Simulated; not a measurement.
Theory: DFT PBE, scalar-relativistic, plane waves, PAW. Settings: cutoff 420 eV, Γ-centred meshes spaced at most about 0.3 Å⁻¹, and about 0.25 Å⁻¹ or finer for metals (2π included), Gaussian smearing. No spin polarisation.

Each guess is relaxed in cell and atoms at zero pressure, on a coarse mesh first where it starts far from rest and then on a converged one. The steps can't lower the symmetry of the start, but it can rise. Energies are static (0 K, no zero-point motion).

Two unrelaxed guesses for Zr2Al3N:

A.

```
CELL_PARAMETERS angstrom
2.57846 1.48867 4.13258
-2.57846 1.48867 4.13258
0.00000 -2.97734 4.13258
ATOMIC_POSITIONS crystal
Zr 0.62478 0.62478 0.62478
Zr 0.37522 0.37522 0.37522
Al 0.00000 0.50000 0.00000
Al 0.50000 0.00000 0.00000
Al 0.00000 0.00000 0.50000
N 0.00000 0.00000 0.00000
```

B.

```
CELL_PARAMETERS angstrom
5.10745 0.00000 0.00000
-2.55372 4.42318 0.00000
0.00000 0.00000 4.23249
ATOMIC_POSITIONS crystal
Zr 0.66667 0.33333 0.31210
Zr 0.33333 0.66667 0.68790
Al 0.50000 0.00000 0.00000
Al 0.00000 0.50000 0.00000
Al 0.50000 0.50000 0.00000
N 0.00000 0.00000 0.50000
```

Problem. Which guess leads to the lower structure, and by how much?

Solution. A ends lower, by 0.72 eV/atom. A: R-3m at 15.9 Å³/atom → R-3m at 16.0 Å³/atom; B: P-3m1 at 15.9 Å³/atom → P6/mmm at 19.4 Å³/atom. Counting Al or Zr atoms around N (for each partner element, those within 1.25 times its shortest distance or 1.15 times the sum of covalent radii, where it is the nearest in units of that sum or under 1.3; the shortest distance is added where it is long for a bond), the end of A has N 12 from 2.5 Å and the end of B has N 6 from 3.0 Å. End of A. Conventional cell: a = 5.341 Å, c = 11.649 Å. Zr is surrounded by 1 Zr at 2.81 Å, 9 Al at 2.92–3.02 Å, 3 N at 3.13 Å and 3 Zr at 3.26 Å; Al has 2 N at 2.48 Å, 4 Al at 2.67 Å and 6 Zr at 2.92–3.02 Å; N is surrounded by 6 Al at 2.48 Å and 6 Zr at 3.13 Å. End of B. Conventional cell: a = 5.119 Å, c = 5.129 Å. Zr has 3 N at 2.96 Å, 3 Zr at 2.96 Å and 6 Al at 2.96 Å; Al has 4 Al at 2.56 Å and 4 Zr at 2.96 Å; around N lie 6 Zr at 2.96 Å.

Ends held by symmetry can be saddle points. Neither end is the lowest form computed: that has space group Cmmm (No. 65) and lies 119 meV/atom below the better end. Some types were kept out of the candidates beforehand, so the set may lack a known form.
